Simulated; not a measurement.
Relaxing BaLiF3

Computed with an electronic-structure code, DFT PBE, scalar-relativistic, plane waves, PAW.

The start puts BaLiF3 on the hexagonal perovskite (2H) structure type (P6_3/mmc, No. 194), with Li in place of Ni, F in place of O, at a guessed volume.

The final relaxation ran on this input, with the default PAW datasets:

```yaml
crystal:
  lattice:
    - [5.6845562135, 0.0, 0.0]
    - [-2.8422781067, 4.9229700901, 0.0]
    - [0.0, 0.0, 4.7046973649]
  atoms:
    - { symbol: Ba, position: [0.3333333333, 0.6666666667, 0.75] }
    - { symbol: Ba, position: [0.6666666667, 0.3333333333, 0.25] }
    - { symbol: Li, position: [0.0, 0.0, 0.5] }
    - { symbol: Li, position: [0.0, 0.0, 0.0] }
    - { symbol: F, position: [0.1646152466, 0.3292304933, 0.25] }
    - { symbol: F, position: [0.8353847534, 0.1646152466, 0.75] }
    - { symbol: F, position: [0.8353847534, 0.6707695067, 0.75] }
    - { symbol: F, position: [0.1646152466, 0.8353847534, 0.25] }
    - { symbol: F, position: [0.6707695067, 0.8353847534, 0.25] }
    - { symbol: F, position: [0.3292304933, 0.1646152466, 0.75] }
basis:
  ecutwfc: 420
kpoints:
  mp_grid: { grid: [6, 6, 6] }
hamiltonian:
  xc: pbe
scf:
  occupations: { method: gaussian, width: 0.02 }
output:
  forces: true
  stress: true
  eigenvalues: true
relax:
  adjacent_minimum: "off"
  f_tol: 0.01
  max_steps: 80
  cell: { stress_tol: 0.05 }
```

Launched as:

```bash
dft run input.yaml --threads 1 --pin off --max-ram 2560MiB --backend cpu --events-out ev --progress --plain --runs-dir out
```

The run took 20 s on 1 thread of Intel(R) Xeon(R) 6975P-C (Granite Rapids), with other jobs on the host, peak memory 0.5 GiB.

The program printed at the end:

```
SCF converged after 6 iterations
Free energy (F): -17176.661157 eV
Harris-Foulkes:  -17176.661157 eV  (|F-HF|=3.64e-12)
Internal energy: -17176.661157 eV  (E = F + TS)
E sigma→0 (E₀):  -17176.661157 eV
Fermi energy:    8.140506 eV
--- Per-component energies (eV) ---
  E_band       = -324.525195
  E_kinetic    = 1626.987499
  E_local      = -3957.144011  (includes V_loc(G=0)·N_el)
  E_nonlocal   = 487.369347
  E_hartree    = 1466.496680
  E_xc         = -843.640726
  E_vxc        = -921.823825  (∫ρ·V_xc dr)
  E_paw        = -11696.432504  (= ΣΔE_a)
  E_vpaw       = -492.920140  (= ΣTr[D̂ρ^β])
  E_aug_tail   = 0.012684  (compensation charges beyond the density's cutoff)
  E_ewald      = -4260.310126
  E_smearing   =  0.000000  (= −TS)
  E_closure    = 0.000000  (closes the sum)
  Σ components = -17176.661157   (vs F -17176.661157, Δ=0.00e0)
--- Forces (eV/Å), atoms counted from 1 ---
  atom   1  Ba     0.00000000     0.00000000     0.00000000
  atom   2  Ba     0.00000000     0.00000000     0.00000000
  atom   3  Li     0.00000000     0.00000000     0.00000000
  atom   4  Li     0.00000000     0.00000000     0.00000000
  atom   5  F      0.00000000     0.00397199     0.00000000
  atom   6  F     -0.00343984     0.00198599     0.00000000
  atom   7  F      0.00000000    -0.00397199     0.00000000
  atom   8  F      0.00343984    -0.00198599     0.00000000
  atom   9  F     -0.00343984    -0.00198599     0.00000000
  atom  10  F      0.00343984     0.00198599     0.00000000
  max |Σ_I F_I| component: 1.73e-18 eV/Å
--- Stress (GPa, compression-positive) ---
        0.046055       0.000000       0.000000
        0.000000       0.046055       0.000000
        0.000000       0.000000       0.004986
  P = ⅓ Tr σ = 0.0324 GPa (0.324 kbar)
--- Relaxed structure (3 steps of the walk, 2 accepted, 1 SCFs on fresh bases) ---
  F+E_penalty+E_count = -17176.66115716 eV   max|allowed force component| = 3.972e-3 eV/Å   (the final SCF, on the basis selected at the relaxed cell)
  cell:  # Å, volume = 131.9934 Å³
    - [5.691890, 0.000000, 0.0]
    - [-2.845945, 4.929321, 0.0]
    - [0.0, 0.0, 4.704448]
  atoms:
    - { symbol: Ba, position: [0.333333, 0.666667, 0.75] }
    - { symbol: Ba, position: [0.666667, 0.333333, 0.250000] }
    - { symbol: Li, position: [0.000000, 0.000000, 0.500000] }
    - { symbol: Li, position: [0.000000, 0.000000, 0.0] }
    - { symbol: F, position: [0.164433, 0.328867, 0.250000] }
    - { symbol: F, position: [0.835567, 0.164433, 0.75] }
    - { symbol: F, position: [0.835567, 0.671133, 0.75] }
    - { symbol: F, position: [0.164433, 0.835567, 0.250000] }
    - { symbol: F, position: [0.671133, 0.835567, 0.250000] }
    - { symbol: F, position: [0.328867, 0.164433, 0.75] }
```

Absolute energies hang on the potentials; compare differences alone.

The result has space group P6_3/mmc (No. 194). Ba has 12 F at 2.85–2.88 Å; Li has 6 F at 2.00 Å and 2 Li at 2.35 Å; around F lie 2 Li at 2.00 Å.

Against the elements it lies at -3.465 eV/atom. Formation energies are uncorrected and refer to the elements' standard structures at the same level (F₂ as a molecule).

A structure relaxed within its symmetry needn't be a true minimum.